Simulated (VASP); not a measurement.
ZnO, 8 atoms in the cell. The structure is orthorhombic, space group Cmc2_1 (No. 36). The conventional cell has a = 3.250 Å, b = 5.576 Å, c = 5.210 Å, α = 90.00°, β = 90.00°, γ = 90.00°. Around Zn (site symmetry m) lie 4 O at 1.97 to 1.98 Å. Around O (site symmetry m) lie 4 Zn at 1.97 to 1.98 Å. The cell was built by a generator and needn't be a form met in nature.

| Item | Value |
| --- | --- |
| Program | VASP 6.6.1 |
| Task | single point |
| Functional | PBEsol |
| Potentials or basis | VASP PAW PBE potentials, release 64 (Zn, O) |
| Cutoff | 520 eV |
| k mesh | 6 × 4 × 4 |
| Occupations | gaussian, width 0.01 eV |
| Spin | no spin polarisation |
| Dipole correction | no |
| Further INCAR settings | ALGO = Fast; EDIFF = 1e-06; NBANDS = 46 |

Potentials or basis: VASP PAW PBE potentials, release 64 (Zn, O).

The run is started by

```sh
$ cat potpaw_PBE.64/Zn/POTCAR potpaw_PBE.64/O/POTCAR > POTCAR
$ mpirun -np 1 vasp_std > vasp.out
```

Hardware: 1 thread of Intel(R) Xeon(R) 6975P-C (Granite Rapids), with other jobs on the host.

Problem. How long does it take, and how much memory?

Solution. Wall time 64 s on 1 thread of Intel(R) Xeon(R) 6975P-C (Granite Rapids), on a shared host, peak memory 0.25 GiB. Counts: scf iterations 16, k points 36.
